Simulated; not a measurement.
Method: DFT PBE, scalar-relativistic, plane waves, PAW. All cells share a 420 eV cutoff and Γ-centred k meshes spaced at most about 0.3 Å⁻¹ (about 0.25 or finer for metals, 2π included). No spin polarisation.

Each guess is relaxed in cell and atoms at zero pressure, on a coarse mesh first where it starts far from rest and then on a converged one. The steps can't lower the symmetry of the start, but it can rise. Energies are static (0 K, no zero-point motion).

Two unrelaxed guesses for Zr3AlN4:

A.

```yaml
crystal:
  lattice:
    - [4.75482, 0.00000, 0.00000]
    - [0.00000, 4.75482, 0.00000]
    - [0.00000, 0.00000, 4.75482]
  atoms:
    - { symbol: Zr, position: [0.00000, 0.50000, 0.50000] }
    - { symbol: Zr, position: [0.50000, 0.00000, 0.50000] }
    - { symbol: Zr, position: [0.50000, 0.50000, 0.00000] }
    - { symbol: Al, position: [0.00000, 0.00000, 0.00000] }
    - { symbol: N, position: [0.25000, 0.25000, 0.75000] }
    - { symbol: N, position: [0.25000, 0.75000, 0.25000] }
    - { symbol: N, position: [0.75000, 0.25000, 0.25000] }
    - { symbol: N, position: [0.75000, 0.75000, 0.75000] }
```

B.

```yaml
crystal:
  lattice:
    - [3.30286, 0.00000, 0.00000]
    - [-1.65143, 2.86036, 0.00000]
    - [0.00000, 0.00000, 11.37865]
  atoms:
    - { symbol: Zr, position: [0.33333, 0.66667, 0.75000] }
    - { symbol: Zr, position: [0.33333, 0.66667, 0.25000] }
    - { symbol: Zr, position: [0.66667, 0.33333, 0.50000] }
    - { symbol: Al, position: [0.66667, 0.33333, 0.00000] }
    - { symbol: N, position: [0.00000, 0.00000, 0.62500] }
    - { symbol: N, position: [0.00000, 0.00000, 0.12500] }
    - { symbol: N, position: [0.00000, 0.00000, 0.87500] }
    - { symbol: N, position: [0.00000, 0.00000, 0.37500] }
```

Task: Which guess leads to the lower structure, and by how much?

Result: B ends lower, by 141 meV/atom. A: P-43m at 13.4 Å³/atom → P-43m at 14.2 Å³/atom; B: P-6m2 at 13.4 Å³/atom → P-6m2 at 11.4 Å³/atom. Counting N atoms around Al and Zr (those within 1.25 times the shortest such distance or 1.15 times the sum of covalent radii, 1.27 where that leaves under three), the end of A has Zr 4, Al 4 and the end of B has Zr 6, Al 6. End of A. Conventional cell: a = 4.847 Å. Zr is surrounded by 4 N at 2.15 Å; around Al lie 4 N at 1.95 Å; N is surrounded by 1 Al at 1.95 Å and 3 Zr at 2.15 Å. End of B. Conventional cell: a = 3.120 Å, c = 10.864 Å. Around Zr on a site of symmetry 3m lie 6 N at 2.27–2.30 Å, 9 Zr at 3.12–3.30 Å and 3 Al at 3.22 Å; Al is surrounded by 6 N at 2.19 Å, 6 Al at 3.12 Å and 6 Zr at 3.22 Å; N on its first site has 3 Al at 2.19 Å, 3 Zr at 2.30 Å and 1 N at 2.48 Å; 2 more sites not described.

Ends held by symmetry can be saddle points. Neither end is the lowest form computed: that has Zr and Al ordered on rock salt sites, space group R-3m (No. 166) and lies 140 meV/atom below the better end. Some types were kept out of the candidates beforehand, so the set may lack a known form.
